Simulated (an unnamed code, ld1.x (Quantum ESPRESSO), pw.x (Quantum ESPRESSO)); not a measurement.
# Equation-of-state test of one TM potential (Ru (Z = 44))

Ru (Z = 44), norm-conserving Troullier–Martins (Kleinman–Bylander form), made with ld1.x (Quantum ESPRESSO) 7.5 (PBEsol, scalar-relativistic). Core [Kr], reference 4d7 5s1 5p0. Waves: 5s (bound): rc 2.90 bohr; 4d (bound): rc 1.85 bohr; 5p (bound, empty): rc 3.82 bohr. Local part: the p channel. Core correction: Bessel-smoothed model core inside 1.60 bohr.

Atomic tests: cutoffs needed: 50 Ry and 55 Ry (the cutoffs (Ry, on a coarse ladder) from which the occupation-weighted sum of valence levels, in a spherical-Bessel basis at the reference potential, stays within 10 and 1 mRy of its value at 400 Ry); ghost test: no extra level below or beside the all-electron valence levels (s, d, p, f tested) (spherical-Bessel basis up to 400 Ry, 20 bohr box); configuration tests: 2 of 7 tests not solved or not reliable.

Crystal test: bcc Ru in pw.x 7.5, no spin, 15³ k-points, Fermi–Dirac smearing 0.01 Ry, cutoffs 70/280 Ry. The reference is all-electron LAPW (unnamed code) with the same functional, mesh and smearing; V0 and B0 come from Birch–Murnaghan fits to the pressures at five volumes. Errors are pseudo minus all-electron; Δ is the rms difference of the E(V) curves that follow from these fits, minima aligned, over ±6 % about the mean V0. Mesh and smearing are coarse, so the numbers serve the comparison and aren't converged zero-temperature values; the lattice is a test structure that the element need not adopt.

```tsv
V (Å³/atom)	P all-electron (GPa)	P pseudo (GPa)
13.080	18.34	66.72
13.424	8.71	51.87
13.768	0.38	38.99
14.112	-6.82	27.81
14.456	-13.03	18.10
```

All-electron: a0 = 3.021 Å (V0 = 13.79 Å³/atom), B0 = 307.4 GPa.

Pseudopotential: mean pressure error (GPa): +39.18. The pressure does not cross zero within the volumes sampled, so no fit is given. The largest radius (3.82 bohr) exceeds half the bond length (2.47 bohr), so the spheres overlap, which is one possible source of error among others. This is a poor potential for the solid. Atomic configuration tests: 2 of 7 tests not solved or not reliable. The logarithmic derivative shows an extra or strongly shifted pseudo pole above the reference energy (s near 1.25 Ry).

Problem. At the middle volume, how do free energy and pressure move when the wave cutoff is lowered (ecutrho kept at four times it)?

Solution.

```
cutoff (Ry)  shift of F (meV/atom)  shift of P (GPa)
         32                +3300.5           -158.29
         42                 +383.5            -30.60
         56                   +3.5             -0.37
```

The 8 pw.x runs together took about 65 s on one core of a shared server CPU.
